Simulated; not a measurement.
The elements of this relaxed trial crystal are hidden behind letters.

```
lattice vectors (Å)
   4.4199    0.0000    0.0000
   0.0000    4.4199    0.0000
   0.0000    0.0000   12.4648
fractional positions
X 0.5000 0.5000 0.5000
Z 0.0000 0.0000 0.7486
Z 0.5000 0.5000 0.0000
Z 0.0000 0.0000 0.2514
Q 0.5000 0.0000 0.8743
Q 0.0000 0.5000 0.1257
Q 0.5000 0.0000 0.3774
Q 0.0000 0.5000 0.6226
```

Level of theory: DFT PBE, scalar-relativistic, plane waves, PAW. Settings of the last relaxation (8-atom cell): 420 eV, 8×8×4 k points, Gaussian smearing of 0.10 eV, no spin polarisation.

* Space group: P-4m2 (No. 115)
* Conventional cell: a = 4.420 Å, c = 12.465 Å
* Volume per atom: 30.44 Å³
* Density: 7.02 g/cm³
* Energy over the elements: −0.32 eV/atom
* Gap on the 8×8×4 mesh of the 8-atom cell: 0 eV (the bands meet within 0.015 eV)

Energies are uncorrected and count from the elements' standard states at the same level.

Problem. X is a d-block element of period 5, Z is a d-block element of period 6 and Q is a p-block element of period 4. Which elements are they?

Solution. X = Cd, Z = Hg, Q = Se, so the formula is CdHg3Se4. Density times volume gives a mean mass of 7.02 × 30.44/1.6605 = 128.7 u per atom, and this set has 128.8 u. Cd is surrounded by 4 Se at 2.69 Å; Hg on a site of symmetry 2mm is surrounded by 4 Se at 2.71 Å; Se on its first site has 4 Hg at 2.71 Å; 2 more sites not described. Other sets within the hints have nearly the same mass, so mass alone doesn't settle it; this one was computed.

Spin–orbit coupling, which can matter for Hg, is left out. A structure relaxed within its symmetry needn't be a true minimum.

Wall time of the runs with 8 atoms in the input, where recorded: PBE single point, 16 s; PBE cell relaxation (2 runs), 94 s to 9.1 min each. They ran on one thread of Intel Xeon Platinum 8259CL (Skylake/Cascade Lake). Launch command: `dft run input.yaml --threads 1 --pin off --max-ram 2560MiB --backend cpu --events-out ev --progress --plain --runs-dir out`. Each time covers all that its run computed. The hosts were shared, and the program was a development build.
